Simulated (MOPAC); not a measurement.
# SnS at PM7: moving one setting at a time

Aim: start from a run with usual settings and see what each changed setting does to the results.

Method: PM7, atoms fixed, no spin polarisation, in MOPAC 23.2.5.

## Step 1: The structure to begin with

It takes space group F-43m (No. 216, cubic). The conventional cell has a = 6.480 Å, b = 6.480 Å, c = 6.480 Å, α = 90.00°, β = 90.00°, γ = 90.00°. Around Sn (site symmetry -43m) lie 4 S at 2.81 Å. S (site symmetry -43m) has 4 Sn at 2.81 Å as nearest neighbours.

Coordinates:

```xyz
2
Lattice="0.0000 3.2401 3.2401 3.2401 0.0000 3.2401 3.2401 3.2401 0.0000" Properties=species:S:1:pos:R:3 pbc="T T T"
Sn    0.0000    0.0000    0.0000
S     1.6201    1.6201    1.6201
```

The structure type (zincblende) is imposed and need not be the compound's stable one.

## Step 2: The reference run

The gap of PM6 and PM7 is a difference of Hartree-Fock-like orbital energies, with no screening; it often comes out too large, and it hangs on the parameters.

run.mop reads:

```
PM7 1SCF GRADIENTS AUX(PRECISION=6) THREADS=1
crystal as a cluster of 2x2x2 conventional cells

Sn 9.720377 1 0.000000 1 -9.720377 1
S 11.340440 1 1.620063 1 -8.100314 1
Sn 3.240126 1 0.000000 1 -9.720377 1
S 4.860188 1 1.620063 1 -8.100314 1
Sn 6.480251 1 3.240126 1 -9.720377 1
S 8.100314 1 4.860188 1 -8.100314 1
Sn 9.720377 1 6.480251 1 -9.720377 1
S 11.340440 1 8.100314 1 -8.100314 1
Sn 6.480251 1 0.000000 1 -6.480251 1
S 8.100314 1 1.620063 1 -4.860188 1
Sn 9.720377 1 3.240126 1 -6.480251 1
S 11.340440 1 4.860188 1 -4.860188 1
Sn 9.720377 1 0.000000 1 -3.240126 1
S 11.340440 1 1.620063 1 -1.620063 1
Sn 0.000000 1 3.240126 1 -9.720377 1
S 1.620063 1 4.860188 1 -8.100314 1
Sn 3.240126 1 6.480251 1 -9.720377 1
S 4.860188 1 8.100314 1 -8.100314 1
Sn 6.480251 1 9.720377 1 -9.720377 1
S 8.100314 1 11.340440 1 -8.100314 1
Sn 0.000000 1 0.000000 1 -6.480251 1
S 1.620063 1 1.620063 1 -4.860188 1
Sn 3.240126 1 3.240126 1 -6.480251 1
S 4.860188 1 4.860188 1 -4.860188 1
Sn 6.480251 1 6.480251 1 -6.480251 1
S 8.100314 1 8.100314 1 -4.860188 1
Sn 9.720377 1 9.720377 1 -6.480251 1
S 11.340440 1 11.340440 1 -4.860188 1
Sn 3.240126 1 0.000000 1 -3.240126 1
S 4.860188 1 1.620063 1 -1.620063 1
Sn 6.480251 1 3.240126 1 -3.240126 1
S 8.100314 1 4.860188 1 -1.620063 1
Sn 9.720377 1 6.480251 1 -3.240126 1
S 11.340440 1 8.100314 1 -1.620063 1
Sn 6.480251 1 0.000000 1 0.000000 1
S 8.100314 1 1.620063 1 -11.340440 1
Sn 9.720377 1 3.240126 1 0.000000 1
S 11.340440 1 4.860188 1 -11.340440 1
Sn 0.000000 1 9.720377 1 -9.720377 1
S 1.620063 1 11.340440 1 -8.100314 1
Sn 0.000000 1 6.480251 1 -6.480251 1
S 1.620063 1 8.100314 1 -4.860188 1
Sn 3.240126 1 9.720377 1 -6.480251 1
S 4.860188 1 11.340440 1 -4.860188 1
Sn 0.000000 1 3.240126 1 -3.240126 1
S 1.620063 1 4.860188 1 -1.620063 1
Sn 3.240126 1 6.480251 1 -3.240126 1
S 4.860188 1 8.100314 1 -1.620063 1
Sn 6.480251 1 9.720377 1 -3.240126 1
S 8.100314 1 11.340440 1 -1.620063 1
Sn 0.000000 1 0.000000 1 0.000000 1
S 1.620063 1 1.620063 1 -11.340440 1
Sn 3.240126 1 3.240126 1 0.000000 1
S 4.860188 1 4.860188 1 -11.340440 1
Sn 6.480251 1 6.480251 1 0.000000 1
S 8.100314 1 8.100314 1 -11.340440 1
Sn 9.720377 1 9.720377 1 0.000000 1
S 11.340440 1 11.340440 1 -11.340440 1
Sn 0.000000 1 9.720377 1 -3.240126 1
S 1.620063 1 11.340440 1 -1.620063 1
Sn 0.000000 1 6.480251 1 0.000000 1
S 1.620063 1 8.100314 1 -11.340440 1
Sn 3.240126 1 9.720377 1 0.000000 1
S 4.860188 1 11.340440 1 -11.340440 1
Tv 12.960502 1 0.000000 1 0.000000 1
Tv 0.000000 1 0.000000 1 -12.960502 1
Tv 0.000000 1 12.960502 1 0.000000 1
```

Launch:

```bash
mopac run.mop
```

What it wrote, shortened:

```text
[...]
           Empirical Formula: Sn32 S32  =    64 atoms
[...]
     SCF FIELD WAS ACHIEVED
[...]
                                                       MOPAC v23.2.5 Linux
          FINAL HEAT OF FORMATION =       -804.24973 KCAL/MOL =   -3364.98088 KJ/MOL
          H.o.F. per unit cell    =        -25.13280 KCAL, for 32 unit cells, unit cell = Sn1 S1
          GRADIENT NORM           =        733.79045          =       91.72381 PER ATOM
          IONIZATION POTENTIAL    =          6.671621 EV
          HOMO LUMO ENERGIES (EV) =         -6.672 -0.724
          NO. OF FILLED LEVELS    =        160
          MOLECULAR WEIGHT        =       4824.0000         POINT GROUP:  C3v
          VOLUME OF UNIT CELL     =       2177.035 CUBIC ANGSTROMS
          DENSITY                 =          3.680 GRAMS/CC
                              A   =         12.961 ANGSTROMS
                              B   =         12.961 ANGSTROMS
                              C   =         12.961 ANGSTROMS
[...]
                             CARTESIAN COORDINATES
   1   Sn        9.720377000     0.000000000    -9.720377000
   2    S       11.340440000     1.620063000    -8.100314000
   3   Sn        3.240126000     0.000000000    -9.720377000
   4    S        4.860188000     1.620063000    -8.100314000
   5   Sn        6.480251000     3.240126000    -9.720377000
   6    S        8.100314000     4.860188000    -8.100314000
   7   Sn        9.720377000     6.480251000    -9.720377000
   8    S       11.340440000     8.100314000    -8.100314000
   9   Sn        6.480251000     0.000000000    -6.480251000
  10    S        8.100314000     1.620063000    -4.860188000
  11   Sn        9.720377000     3.240126000    -6.480251000
  12    S       11.340440000     4.860188000    -4.860188000
  13   Sn        9.720377000     0.000000000    -3.240126000
[...]
              NET ATOMIC CHARGES AND DIPOLE CONTRIBUTIONS
  ATOM NO.   TYPE          CHARGE      No. of ELECS.   s-Pop       p-Pop       d-Pop
    1         Sn           0.813728        3.1863     1.98981     1.19646
    2          S          -0.813728        6.8137     1.91304     4.87513     0.02556
    3         Sn           0.813727        3.1863     1.98981     1.19646
    4          S          -0.813727        6.8137     1.91304     4.87512     0.02556
    5         Sn           0.813728        3.1863     1.98981     1.19646
    6          S          -0.813729        6.8137     1.91304     4.87513     0.02556
    7         Sn           0.813728        3.1863     1.98981     1.19646
    8          S          -0.813729        6.8137     1.91304     4.87513     0.02556
    9         Sn           0.813728        3.1863     1.98981     1.19646
   10          S          -0.813727        6.8137     1.91304     4.87512     0.02556
   11         Sn           0.813728        3.1863     1.98981     1.19646
   12          S          -0.813727        6.8137     1.91304     4.87512     0.02556
[...]
 * JOB ENDED NORMALLY *
[...]
```

Wall time 14 s (1 thread of Arm Neoverse N1, shared host); peak memory 0.051 GiB.

Gap 5.95 eV. The 64 atoms of the cluster fold only a few k-points onto the zone centre, so gap and energy may not be converged in the cluster's size.

## Step 3: Change: method = MNDO

Edit run.mop of step 2 so:

```diff
@@ -1,2 +1,2 @@
-PM7 1SCF GRADIENTS AUX(PRECISION=6) THREADS=1
+MNDO 1SCF GRADIENTS AUX(PRECISION=6) THREADS=1
 crystal as a cluster of 2x2x2 conventional cells
```

Launch:

```bash
mopac run.mop
```

What it wrote, shortened:

```text
[...]
           Empirical Formula: Sn32 S32  =    64 atoms
[...]
     SCF FIELD WAS ACHIEVED
[...]
                                                       MOPAC v23.2.5 Linux
          FINAL HEAT OF FORMATION =        480.14547 KCAL/MOL =    2008.92863 KJ/MOL
          H.o.F. per unit cell    =         15.00455 KCAL, for 32 unit cells, unit cell = Sn1 S1
          GRADIENT NORM           =        831.81212          =       103.97651 PER ATOM
          IONIZATION POTENTIAL    =          6.652492 EV
          HOMO LUMO ENERGIES (EV) =         -6.652 -0.132
          NO. OF FILLED LEVELS    =        160
          MOLECULAR WEIGHT        =       4824.0000         POINT GROUP:  C3v
          VOLUME OF UNIT CELL     =       2177.035 CUBIC ANGSTROMS
          DENSITY                 =          3.680 GRAMS/CC
                              A   =         12.961 ANGSTROMS
                              B   =         12.961 ANGSTROMS
                              C   =         12.961 ANGSTROMS
[...]
              NET ATOMIC CHARGES AND DIPOLE CONTRIBUTIONS
  ATOM NO.   TYPE          CHARGE      No. of ELECS.   s-Pop       p-Pop
    1         Sn           0.827600        3.1724     1.99637     1.17603
    2          S          -0.827576        6.8276     1.88354     4.94403
    3         Sn           0.827557        3.1724     1.99637     1.17607
    4          S          -0.827558        6.8276     1.88355     4.94401
    5         Sn           0.827570        3.1724     1.99637     1.17606
    6          S          -0.827589        6.8276     1.88354     4.94405
    7         Sn           0.827607        3.1724     1.99637     1.17602
    8          S          -0.827594        6.8276     1.88354     4.94406
    9         Sn           0.827564        3.1724     1.99637     1.17607
   10          S          -0.827558        6.8276     1.88355     4.94401
   11         Sn           0.827571        3.1724     1.99637     1.17606
   12          S          -0.827558        6.8276     1.88355     4.94401
[...]
 * JOB ENDED NORMALLY *
[...]
```

It took 4.1 s on 1 thread of Arm Neoverse N1, shared host; peak memory 0.022 GiB.

Totals of another method or basis aren't compared here.

## Step 4: Change: method = RM1

Edit run.mop of step 3 so:

```diff
@@ -1,2 +1,2 @@
-MNDO 1SCF GRADIENTS AUX(PRECISION=6) THREADS=1
+RM1 1SCF GRADIENTS AUX(PRECISION=6) THREADS=1
 crystal as a cluster of 2x2x2 conventional cells
```

Launch:

```bash
mopac run.mop
```

What it wrote:

```text
[... start of the log left out ...]
    56         S          8.1003      8.1003    -11.3404
    57        Sn          9.7204      9.7204      0.0000
    58         S         11.3404     11.3404    -11.3404
    59        Sn          0.0000      9.7204     -3.2401
    60         S          1.6201     11.3404     -1.6201
    61        Sn          0.0000      6.4803      0.0000
    62         S          1.6201      8.1003    -11.3404
    63        Sn          3.2401      9.7204      0.0000
    64         S          4.8602     11.3404    -11.3404

  S: (RM1): G.B. ROCHA, R.O. FREIRE, A.M.SIMAS, J.J.P. STEWART, J. COMP. CHEM. 27, 1101 (2006)
 DATA ARE NOT AVAILABLE FOR ELEMENT NO. 50

          SOME ELEMENTS HAVE BEEN SPECIFIED FOR WHICH
          NO PARAMETERS ARE AVAILABLE.  CALCULATION STOPPED.

          Parameters for some elements are missing

           Empirical Formula: Sn32 S32  =    64 atoms

 ******************************************************************************
 *                                                                            *
 *     Error and normal termination messages reported in this calculation     *
 *                                                                            *
 * Parameters for some elements are missing                                   *
 * JOB ENDED NORMALLY                                                         *
 *                                                                            *
 ******************************************************************************

 TOTAL JOB TIME:             0.01 SECONDS

 == MOPAC DONE ==
```

Wall time 0.06 s (1 thread of Arm Neoverse N1, shared host); peak memory 0.014 GiB.

The program refused the job: «Parameters for some elements are missing».

## Step 5: Change: method = MNDOD

Edit run.mop of step 4 so:

```diff
@@ -1,2 +1,2 @@
-RM1 1SCF GRADIENTS AUX(PRECISION=6) THREADS=1
+MNDOD 1SCF GRADIENTS AUX(PRECISION=6) THREADS=1
 crystal as a cluster of 2x2x2 conventional cells
```

Launch:

```bash
mopac run.mop
```

What it wrote:

```text
[... start of the log left out ...]
    56         S          8.1003      8.1003    -11.3404
    57        Sn          9.7204      9.7204      0.0000
    58         S         11.3404     11.3404    -11.3404
    59        Sn          0.0000      9.7204     -3.2401
    60         S          1.6201     11.3404     -1.6201
    61        Sn          0.0000      6.4803      0.0000
    62         S          1.6201      8.1003    -11.3404
    63        Sn          3.2401      9.7204      0.0000
    64         S          4.8602     11.3404    -11.3404

  S: (MNDO/d): W.THIEL AND A.A.VOITYUK, J. PHYS. CHEM., 100, 616 (1996)
 DATA ARE NOT AVAILABLE FOR ELEMENT NO. 50

          SOME ELEMENTS HAVE BEEN SPECIFIED FOR WHICH
          NO PARAMETERS ARE AVAILABLE.  CALCULATION STOPPED.

          Parameters for some elements are missing

           Empirical Formula: Sn32 S32  =    64 atoms

 ******************************************************************************
 *                                                                            *
 *     Error and normal termination messages reported in this calculation     *
 *                                                                            *
 * Parameters for some elements are missing                                   *
 * JOB ENDED NORMALLY                                                         *
 *                                                                            *
 ******************************************************************************

 TOTAL JOB TIME:             0.01 SECONDS

 == MOPAC DONE ==
```

Wall time 0.06 s (1 thread of Arm Neoverse N1, shared host); peak memory 0.014 GiB.

The program refused the job: «Parameters for some elements are missing».

## Step 6: Change: method = AM1

Edit run.mop of step 5 so:

```diff
@@ -1,2 +1,2 @@
-MNDOD 1SCF GRADIENTS AUX(PRECISION=6) THREADS=1
+AM1 1SCF GRADIENTS AUX(PRECISION=6) THREADS=1
 crystal as a cluster of 2x2x2 conventional cells
```

Launch:

```bash
mopac run.mop
```

What it wrote, shortened:

```text
[...]
           Empirical Formula: Sn32 S32  =    64 atoms
[...]
     SCF FIELD WAS ACHIEVED
[...]
                                                       MOPAC v23.2.5 Linux
          FINAL HEAT OF FORMATION =      -1136.97960 KCAL/MOL =   -4757.12264 KJ/MOL
          H.o.F. per unit cell    =        -35.53061 KCAL, for 32 unit cells, unit cell = Sn1 S1
          GRADIENT NORM           =        246.63408          =       30.82926 PER ATOM
          IONIZATION POTENTIAL    =          4.922135 EV
          HOMO LUMO ENERGIES (EV) =         -4.922 -1.298
          NO. OF FILLED LEVELS    =        160
          MOLECULAR WEIGHT        =       4824.0000         POINT GROUP:  C3v
          VOLUME OF UNIT CELL     =       2177.035 CUBIC ANGSTROMS
          DENSITY                 =          3.680 GRAMS/CC
                              A   =         12.961 ANGSTROMS
                              B   =         12.961 ANGSTROMS
                              C   =         12.961 ANGSTROMS
[...]
              NET ATOMIC CHARGES AND DIPOLE CONTRIBUTIONS
  ATOM NO.   TYPE          CHARGE      No. of ELECS.   s-Pop       p-Pop
    1         Sn           0.843684        3.1563     1.94676     1.20956
    2          S          -0.843534        6.8435     1.91329     4.93024
    3         Sn           0.843179        3.1568     1.94667     1.21015
    4          S          -0.843460        6.8435     1.91331     4.93015
    5         Sn           0.843766        3.1562     1.94682     1.20942
    6          S          -0.843968        6.8440     1.91321     4.93076
    7         Sn           0.843985        3.1560     1.94683     1.20918
    8          S          -0.843638        6.8436     1.91328     4.93035
    9         Sn           0.843445        3.1566     1.94673     1.20983
   10          S          -0.843476        6.8435     1.91332     4.93016
   11         Sn           0.843778        3.1562     1.94680     1.20942
   12          S          -0.843414        6.8434     1.91329     4.93012
[...]
 * JOB ENDED NORMALLY *
[...]
```

It took 5.6 s on 1 thread of Arm Neoverse N1, shared host; peak memory 0.022 GiB.

Totals of another method or basis aren't compared here.

## Step 7: Change: ITRY = 3

Edit run.mop of step 6 so:

```diff
@@ -1,2 +1,2 @@
-AM1 1SCF GRADIENTS AUX(PRECISION=6) THREADS=1
+PM7 1SCF ITRY=3 GRADIENTS AUX(PRECISION=6) THREADS=1
 crystal as a cluster of 2x2x2 conventional cells
```

Launch:

```bash
mopac run.mop
```

What it wrote:

```text
[... start of the log left out ...]
    54       S          4.86018800  *   4.86018800  * -11.34044000  *
    55      Sn          6.48025100  *   6.48025100  *   0.00000000  *
    56       S          8.10031400  *   8.10031400  * -11.34044000  *
    57      Sn          9.72037700  *   9.72037700  *   0.00000000  *
    58       S         11.34044000  *  11.34044000  * -11.34044000  *
    59      Sn          0.00000000  *   9.72037700  *  -3.24012600  *
    60       S          1.62006300  *  11.34044000  *  -1.62006300  *
    61      Sn          0.00000000  *   6.48025100  *   0.00000000  *
    62       S          1.62006300  *   8.10031400  * -11.34044000  *
    63      Sn          3.24012600  *   9.72037700  *   0.00000000  *
    64       S          4.86018800  *  11.34044000  * -11.34044000  *
    65      Tv         12.96050200  *   0.00000000  *   0.00000000  *
    66      Tv          0.00000000  *   0.00000000  * -12.96050200  *
    67      Tv          0.00000000  *  12.96050200  *   0.00000000  *

          THE SCF CALCULATION FAILED.

          UNABLE TO ACHIEVE SELF-CONSISTENCE

 ******************************************************************************
 *                                                                            *
 *     Error and normal termination messages reported in this calculation     *
 *                                                                            *
 * THE SCF CALCULATION FAILED.                                                *
 * UNABLE TO ACHIEVE SELF-CONSISTENCE                                         *
 * JOB ENDED NORMALLY                                                         *
 *                                                                            *
 ******************************************************************************

 TOTAL JOB TIME:             1.71 SECONDS

 == MOPAC DONE ==
```

Wall time 2 s (1 thread of Arm Neoverse N1, shared host); peak memory 0.05 GiB.

The run did not converge: «UNABLE TO ACHIEVE SELF-CONSISTENCE».

## Step 8: Change: cluster = 1x1x1

run.mop reads:

```
PM7 1SCF GRADIENTS AUX(PRECISION=6) THREADS=1
crystal as a cluster of 1x1x1 conventional cells

Sn 3.240126 1 0.000000 1 -3.240126 1
S 4.860188 1 1.620063 1 -1.620063 1
Sn 0.000000 1 3.240126 1 -3.240126 1
S 1.620063 1 4.860188 1 -1.620063 1
Sn 0.000000 1 0.000000 1 0.000000 1
S 1.620063 1 1.620063 1 -4.860188 1
Sn 3.240126 1 3.240126 1 0.000000 1
S 4.860188 1 4.860188 1 -4.860188 1
Tv 6.480251 1 0.000000 1 0.000000 1
Tv 0.000000 1 0.000000 1 -6.480251 1
Tv 0.000000 1 6.480251 1 0.000000 1
```

Launch:

```bash
mopac run.mop
```

What it wrote:

```text
[... start of the log left out ...]

     1        Sn          3.2401      0.0000     -3.2401
     2         S          4.8602      1.6201     -1.6201
     3        Sn          0.0000      3.2401     -3.2401
     4         S          1.6201      4.8602     -1.6201
     5        Sn          0.0000      0.0000      0.0000
     6         S          1.6201      1.6201     -4.8602
     7        Sn          3.2401      3.2401      0.0000
     8         S          4.8602      4.8602     -4.8602

 General Reference for PM7:
 "Optimization of Parameters for Semiempirical Methods VI: More Modifications to the
 NDDO Approximations and Re-optimization of Parameters", J. J. P. Stewart, J. Mol. Mod., 1:32, 19 (2013)

           Empirical Formula: Sn4 S4  =     8 atoms

          Excessive size of lattice vector summation
          To avoid this problem, pack atoms more tightly in the central unit cell (try MAKPOL)
          To over-ride this safety check, add keyword 'GEO-OK'

 ******************************************************************************
 *                                                                            *
 *     Error and normal termination messages reported in this calculation     *
 *                                                                            *
 * Excessive size of lattice vector summation                                 *
 * JOB ENDED NORMALLY                                                         *
 *                                                                            *
 ******************************************************************************

 TOTAL JOB TIME:             0.00 SECONDS

 == MOPAC DONE ==
```

It took 0.06 s on 1 thread of Arm Neoverse N1, shared host; peak memory 0.014 GiB.

The program refused the job: «Excessive size of lattice vector summation».

## Step 9: What moved

| change | ends | gap (eV) | energy (meV/atom) | pressure (GPa) | time |
| --- | --- | --- | --- | --- | --- |
| none | converged | 5.95 | 0 | – | 14 s |
| method = MNDO | converged | +0.57 | – | – | 4.1 s |
| method = RM1 | refused | – | – | – | 0.06 s |
| method = MNDOD | refused | – | – | – | 0.06 s |
| method = AM1 | converged | -2.32 | – | – | 5.6 s |
| ITRY = 3 | not converged | – | – | – | 2 s |
| cluster = 1x1x1 | refused | – | – | – | 0.06 s |

The first row holds values, the others changes from it. Keys are the program's: temperature in eV (tblite) or K (CP2K), cutoffs in Ry, CUTOFP in Å. 4 of the 6 changes gave no result. The changed runs test settings; they are no properties of the crystal.
